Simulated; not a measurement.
Relaxed sheet of Te2Mo (a trial structure of the 1T type), cell area A = 10.277 Å²:

```
CELL_PARAMETERS angstrom
3.44488 0.00000 0.00000
-1.72244 2.98335 0.00000
0.00000 0.00000 32.00000
ATOMIC_POSITIONS crystal
Mo 0.00000 0.00000 0.50000
Te 0.33333 0.66667 0.55867
Te 0.66667 0.33333 0.44133
```

Method: DFT PBE+D3(BJ), scalar-relativistic, plane waves, PAW. Cutoff 420 eV; k points 12×12×1 on the computed 3-atom cell (Γ-centred); Gaussian smearing, width 0.10 eV; no spin polarisation. No periodic images along c.

Under strain along x with y held, atoms relaxed, stress positive in compression; ΔE is the free energy at this smearing, of which the stress is the derivative:

| strain (%) | σxx (N/m) | σyy (N/m) | ΔE (meV/cell) | thickness (Å) |
| --- | --- | --- | --- | --- |
| -2 | 2.112 | -0.043 | 13.04 | 3.786 |
| +2 | -1.760 | 0.013 | 11.69 | 3.724 |

Q: Which in-plane elastic constants follow from the stresses?

A: Central differences over Δε = 0.04 give C11 = 96.8 N/m from the stress along the strain and C12 = -1.4 N/m from the stress across it. The sheet is hexagonal, so C22 = C11: Poisson's ratio is C12/C11 = -0.01, Young's modulus (C11² − C12²)/C11 = 97 N/m and the shear modulus (C11 − C12)/2 = 49.1 N/m.

Q: Do the energies agree?

A: The second difference [ΔE(−ε) + ΔE(+ε)]/(A·ε²) = (13.04 + 11.69) meV/(10.277 Å² × 0.0004) × 16.02 N/m per eV/Å² = 96.4 N/m should equal C11 = 96.8 N/m; they differ by 0.4 %, so the two routes agree. The stress in compression and in tension differ in size because of the third-order constants.

Q: The unstrained thickness between the outer atoms is 3.755 Å. How does it respond?

A: d ln t/dε = (3.724 − 3.786)/(3.755 × 0.04) = -0.41: the sheet thins as it is stretched, as its bonds turn towards the plane.

An atom lies near a switch of its D3 coefficient C6 between reference coordination numbers, so the dispersion energy changes steeply there and can make or shift the minimum.

The undistorted sheet resists stretching but shows almost no in-plane transverse coupling: Poisson's ratio is -0.01, so it is better described as near zero than as auxetic. The energy check supports C11 but doesn't test the small C12 or its sign. The lateral response goes into the thickness instead, as tellurium moves towards the metal plane. The thinning is weaker than rigid Mo–Te bonds would require, so the bonds also lengthen.

In octahedral coordination, Mo(IV) has a d² configuration with partly filled t2g states. Their strain-dependent metal–metal and Mo–Te interactions may offset the usual positive in-plane coupling, but a contribution from the dispersion term is equally possible, as the data don't separate the two.

The same partial filling is known to drive metal–metal chain formation towards the 1T′ structure, which the three-atom cell excludes. The constants therefore describe the constrained 1T lattice and shouldn't be carried over to the distorted phase, where hexagonal elastic isotropy is lost.

Wall times with 3 atoms in the input, where recorded: PBE+D3(BJ) cell relaxation, 6.4 s on 2 threads of AMD EPYC 9R45 (Zen 5); PBE+D3(BJ) relaxation (3 runs), 1.7 to 2.4 min each on one thread of Intel Xeon at 2.7 GHz. Launch command of the longest: `dft run input.yaml --threads 1 --pin off --max-ram 2560MiB --backend cpu --events-out ev --progress --plain --runs-dir out`. This isn't a like-for-like benchmark. The hosts were shared with other jobs. The program was a development build.
